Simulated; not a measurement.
**Density of states of BeBr2**

```yaml
crystal:
  lattice:
    - [3.50909, 0.00000, 0.00000]
    - [-1.75455, 3.03896, 0.00000]
    - [0.00000, 0.00000, 6.99532]
  atoms:
    - { symbol: Be, position: [0.00000, 0.00000, 0.00000] }
    - { symbol: Br, position: [0.33333, 0.66667, 0.19557] }
    - { symbol: Br, position: [0.66667, 0.33333, 0.80443] }
```

Conventional cell: a = 3.509 Å, b = 3.509 Å, c = 6.995 Å, α = 90.00°, β = 90.00°, γ = 120.00°. Be (atom 1) is surrounded by 6 Br at 2.44 Å. Br (atom 2) is surrounded by 3 Be at 2.44 Å.

The cell was built from the CdI2 type and relaxed in the same program, and has space group P-3m1; it needn't be a known or the stable phase.

Level of theory: DFT, PBE, all-electron LAPW, scalar-relativistic.

Settings: a Γ-centred 13×13×7 k mesh, Fermi–Dirac smearing of 0.08 eV, basis error target 1 meV/atom, no spin polarisation.

**Question.** Which of the resolved shells contributes most in the top eV of the valence band?

**Answer.** Br 4p, with 98 % of all states there; Be 2s follows with 0 %.

**Question.** Tabulate the density of states.

**Answer.** States per eV and cell, averaged over 0.4 eV, from -5.0 to 6.0 eV, with energies (bin centres) from the valence-band top; empty bins are left out. The partial columns, the largest 3 alone, are projections on Löwdin-orthogonalised atomic shells (those that the program's projection atoms carry: the occupied ones and, for some elements, an empty d or f shell; other empty shells have no column), summed over atoms of an element. Weights on diffuse s and p shells depend on that basis and aren't pure angular character.
| E (eV) | total | Br 4p | Be 2s | Br 4s |
| --- | --- | --- | --- | --- |
| -4.9 | 0.48 | 0.36 | 0.11 | 0.01 |
| -4.5 | 1.96 | 1.43 | 0.46 | 0.05 |
| -4.1 | 2.97 | 2.46 | 0.30 | 0.14 |
| -3.7 | 2.69 | 2.38 | 0.13 | 0.10 |
| -3.3 | 1.04 | 0.97 | 0.01 | 0.01 |
| -2.9 | 1.22 | 1.13 | 0.02 | 0.00 |
| -2.5 | 1.90 | 1.77 | 0.02 | 0.01 |
| -2.1 | 3.23 | 3.03 | 0.02 | 0.01 |
| -1.7 | 1.78 | 1.67 | 0.01 | 0.01 |
| -1.3 | 1.83 | 1.75 | 0.01 | 0.01 |
| -0.9 | 4.53 | 4.41 | 0.01 | 0.01 |
| -0.5 | 4.84 | 4.78 | 0.00 | 0.00 |
| -0.1 | 1.52 | 1.49 | 0.00 | 0.00 |
| 4.3 | 0.25 | 0.05 | 0.14 | 0.00 |
| 4.7 | 0.96 | 0.20 | 0.46 | 0.02 |
| 5.1 | 1.35 | 0.28 | 0.57 | 0.03 |
| 5.5 | 2.38 | 0.46 | 0.86 | 0.05 |
| 5.9 | 0.61 | 0.08 | 0.16 | 0.03 |

The run behind this (3 atoms in its input) took 47 s on one thread of Arm Neoverse V2, with a peak memory of 0.55 GiB. Command: `dft run input.yaml --threads 1 --pin off --max-ram 3072MiB --backend cpu --events-out ev --progress --plain --runs-dir out`. The host was shared, so the time is rough. The program was a development build.
